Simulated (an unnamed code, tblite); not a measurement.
## A script for SrGe₂Se₃ (GFN2-xTB)

These are simulated results from tblite 0.8.0, not measurements. The cell was built from a prototype and was relaxed with r2SCAN in plane waves (unnamed code). It may be hypothetical. All runs are without spin polarisation.

Space group Immm (No. 71), orthorhombic; a = 4.133 Å, b = 5.890 Å, c = 12.538 Å in the conventional setting, 25.44 Å³ an atom. Around Ge lie 6 Se at 2.81–2.95 Å; around Se lie 4 Ge at 2.81–2.95 Å and 2 Sr at 3.08 Å; around Sr lie 6 Se at 2.95–3.08 Å; around Se lie 4 Ge at 2.94 Å and 2 Sr at 2.95 Å.

tblite solves periodic systems at the zone centre alone, so the script builds a cluster of 2×2×1 conventional cells (48 atoms), which folds in a coarse mesh of k points.

Input script:

```python
import json
from ase import Atoms
from ase.build import make_supercell
from ase.units import Bohr, GPa, Hartree
from tblite.interface import Calculator

atoms = Atoms(['Ge', 'Se', 'Ge', 'Se', 'Sr', 'Se'],
              cell=[[-2.06661449, 2.94507029, 6.26879097], [2.06661449, -2.94507029, 6.26879097], [2.06661449, 2.94507029, -6.26879097]],
              scaled_positions=[[0.33337255, 0.33337255, 0.0], [0.818022969, 0.318022969, 0.5], [0.66662745, 0.66662745, 0.0], [0.181977031, 0.681977031, 0.5], [0.0, 0.0, 0.0], [0.5, 0.0, 0.5]],
              pbc=True)
cluster = make_supercell(atoms, [[0, 2, 2], [2, 0, 2], [1, 1, 0]])
calc = Calculator('GFN2-xTB', cluster.numbers, cluster.positions / Bohr, lattice=cluster.cell[:] / Bohr, periodic=cluster.pbc)
calc.set('temperature', 0.02 / Hartree)
calc.set('max-iter', 150)
res = calc.singlepoint()
levels = res.get('orbital-energies') * Hartree
nv = round(res.get('orbital-occupations').sum() / 2)
cells = len(cluster) // len(atoms)
out = {'energy_per_cell': res.get('energy') * Hartree / cells, 'homo': levels[nv - 1], 'lumo': levels[nv],
       'stress': (-res.get('virial') * Hartree / cluster.get_volume() / GPa).tolist(), 'charges': res.get('charges')[:len(atoms)].tolist(), 'electrons': 2 * nv / cells}
json.dump(out, open('results.json', 'w'))
for key, value in out.items():
    print(key, value)
```

Command: `python run.py`.

The log:

```
------------------------------------------------------------
  cycle        total energy    energy error   density error
------------------------------------------------------------
      1     -108.6710215887  -1.0881259E+02   4.2498428E-01
      2     -92.25559709610   1.6415424E+01   9.5794103E-01
      3     -111.5603844539  -1.9304787E+01   7.4703915E-01
      4     -104.8666654835   6.6937190E+00   1.4274203E+00
      5     -102.7673301530   2.0993353E+00   8.1570777E-01
      6     -113.5267354189  -1.0759405E+01   1.9385369E-01
      7     -113.6946552788  -1.6791986E-01   2.6963698E-01
      8     -113.7636026923  -6.8947414E-02   1.5416997E-01
      9     -113.6740566763   8.9546016E-02   7.3810315E-02
     10     -113.7813386406  -1.0728196E-01   5.1724478E-02
     11     -113.7940269620  -1.2688321E-02   3.1116130E-02
     12     -113.7967904082  -2.7634462E-03   1.3004755E-02
     13     -113.7992259128  -2.4355046E-03   8.9981376E-03
     14     -113.8025073837  -3.2814709E-03   5.5222307E-03
     15     -113.8027567994  -2.4941569E-04   4.1265453E-03
     16     -113.8027697687  -1.2969289E-05   1.1821507E-03
     17     -113.8027642806   5.4881094E-06   1.1711881E-03
     18     -113.8027912877  -2.7007136E-05   9.0964645E-04
     19     -113.8027942459  -2.9581465E-06   8.4944155E-04
     20     -113.8027994166  -5.1707152E-06   7.2235861E-04
     21     -113.8028006594  -1.2428174E-06   6.6203849E-04
     22     -113.8028000689   5.9053573E-07   6.9092969E-04
     23     -113.8028015992  -1.5303392E-06   5.7076414E-04
     24     -113.8028022690  -6.6981262E-07   5.4072443E-04
     25     -113.8028009422   1.3268404E-06   5.8637429E-04
     26     -113.8028021536  -1.2114479E-06   5.1795776E-04
     27     -113.8028046449  -2.4912707E-06   3.8266444E-04
     28     -113.8028059941  -1.3491752E-06   3.0396032E-04
     29     -113.8028061765  -1.8243979E-07   2.9371994E-04
     30     -113.8028066485  -4.7198823E-07   2.5519792E-04
     31     -113.8028074648  -8.1627277E-07   1.9085906E-04
     32     -113.8028078661  -4.0128570E-07   1.5259320E-04
     33     -113.8028078057   6.0334941E-08   1.5828976E-04
     34     -113.8028077955   1.0186284E-08   1.5746135E-04
     35     -113.8028080752  -2.7962429E-07   1.2702124E-04
     36     -113.8028080191   5.6041458E-08   1.3320555E-04
     37     -113.8028080464  -2.7293339E-08   1.3078600E-04
     38     -113.8028081217  -7.5314460E-08   1.2095214E-04
     39     -113.8028080762   4.5533866E-08   1.2701947E-04
     40     -113.8028082461  -1.6988739E-07   1.0321971E-04
     41     -113.8028082123   3.3742950E-08   1.0889853E-04
     42     -113.8028081762   3.6102932E-08   1.1473713E-04
     43     -113.8028084199  -2.4368322E-07   6.6947509E-05
     44     -113.8028084838  -6.3829887E-08   4.7886059E-05
     45     -113.8028084838  -3.5115022E-11   4.7874442E-05
     46     -113.8028085355  -5.1729657E-08   2.8953499E-05
     47     -113.8028085384  -2.8744012E-09   2.7016946E-05
     48     -113.8028085405  -2.1113777E-09   2.4976382E-05
     49     -113.8028085224   1.8115927E-08   3.9428200E-05
     50     -113.8028085340  -1.1611789E-08   3.1114819E-05
     51     -113.8028085250   8.9684846E-09   3.7704430E-05
     52     -113.8028085245   4.8935078E-10   3.8012582E-05
     53     -113.8028085385  -1.3979374E-08   2.6620050E-05
     54     -113.8028085412  -2.7240787E-09   2.3804767E-05
     55     -113.8028085391   2.1736071E-09   2.5996565E-05
     56     -113.8028085442  -5.0894613E-09   1.9890061E-05
------------------------------------------------------------

energy_per_cell -387.0915192440416
homo -9.56012212511579
lumo -8.129843094145347
stress [[4.034053002093373, -3.17188762108798e-06, -3.7687117344535773e-07], [-3.171887621129089e-06, 5.949005350471719, -4.031556365376993e-06], [-3.76871173556969e-07, -4.031556365324364e-06, 0.7790468270213805]]
charges [0.49629785574758484, -0.5447618872565894, 0.4962874881378516, -0.5447799473532955, 0.7269221649241742, -0.6299803731933428]
electrons 28.0
```

The cycle table is in hartree for the whole cluster, and the lines after it are in eV (the energy for one cell). The printed stress is in GPa and positive in compression, and the pressure is its mean diagonal.

GFN2-xTB gives a gap of 1.43 eV. On the same cell, plane-wave PBE (unnamed code, 8×8×8 k points and the special points) gives a gap of 0.93 eV and r2SCAN a gap of 1.02 eV; on shared hosts these took about 43 and 81 core-seconds on the 6-atom cell. Semilocal gaps usually lie below measured ones. xTB was fitted to molecules, so gaps, charges and pressures of solids can be far off, and the gap also depends on the size of the cluster.

The same script was run on cells scaled at fixed shape and fractional coordinates:

| volume (Å³/atom) | energy (meV/atom) | pressure (GPa, positive in compression) | gap (eV) |
| --- | --- | --- | --- |
| 22.38 | 69.4 | 6.09 | 1.13 |
| 23.91 | 27.4 | 2.86 | 1.29 |
| 25.44 | 0.0 | 3.59 | 1.43 |
| 26.96 | -2.0 | -1.31 | 1.54 |
| 28.49 | 9.9 | -2.16 | 1.61 |

The pressure crosses zero near 26.6 Å³/atom, but the curve is too rough for a fit.

xTB was fitted mostly to molecules, and a small cluster samples few k points, so gaps, pressures and kinks along a curve can be far from a solid's.

Spin-orbit coupling is left out.
